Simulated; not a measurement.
## Hf started on a Mg site in rocksalt MgO, 64 atoms, charge 0

All numbers come from an electronic-structure code (PAW, plane waves, no spin–orbit coupling) at the single k point (¼, ¼, ¼) without its symmetry partners. The atoms were relaxed with PBEsol in a fixed cell; other functionals are single points on those atoms unless said otherwise. The valence top and gap of the host come from its small cell on a dense mesh, with the band extrema sought between the mesh points, lined up by the mean potential, PBEsol gap 4.62 eV, HSE06 gap 6.46 eV.

Cell: a = 8.429 Å, b = 8.429 Å, c = 8.429 Å, α = 90.00°, β = 90.00°, γ = 90.00°.

Nearest atoms after relaxation, from the placed atom (for vacancies from the middle of the vacant sites): O at 2.09 Å, O at 2.09 Å, O at 2.19 Å, O at 2.19 Å, O at 2.19 Å, O at 2.19 Å, Mg at 2.96 Å, Mg at 2.97 Å.

Chemical potentials μ are those of reference phases of the elements at zero temperature by the same functional (the usual solids, diamond for C, grey Sn, and the molecules H2, N2, O2, F2, Cl2, Br2 and S8).

| functional | E(defect) − E(host) − Σ nμ + q·E_VBM (eV) | monopole (eV) | alignment (eV) | formation energy at E_F = VBM (eV) | moment (μB) | wall time, shared host |
| --- | --- | --- | --- | --- | --- | --- |
| PBEsol | 4.70 | 0.00 | 0.00 | 4.70 | 0 (no spin) | 35 s on NVIDIA H100 (relaxation) |

**Question.** Estimate the formation energy and moment that HSE06 gives on these atoms.

**Answer.** 5.30 eV at E_F = VBM, moment 0 (no spin).

The runs had no spin polarisation though PBEsol leaves holes or close levels at the Fermi level; a state of higher spin may be lower.

All elements are taken at their own reference at once; growth conditions shift these energies, within the limits that competing phases set.

One k point and a cell of this size can leave errors of several tenths of an eV in such numbers.
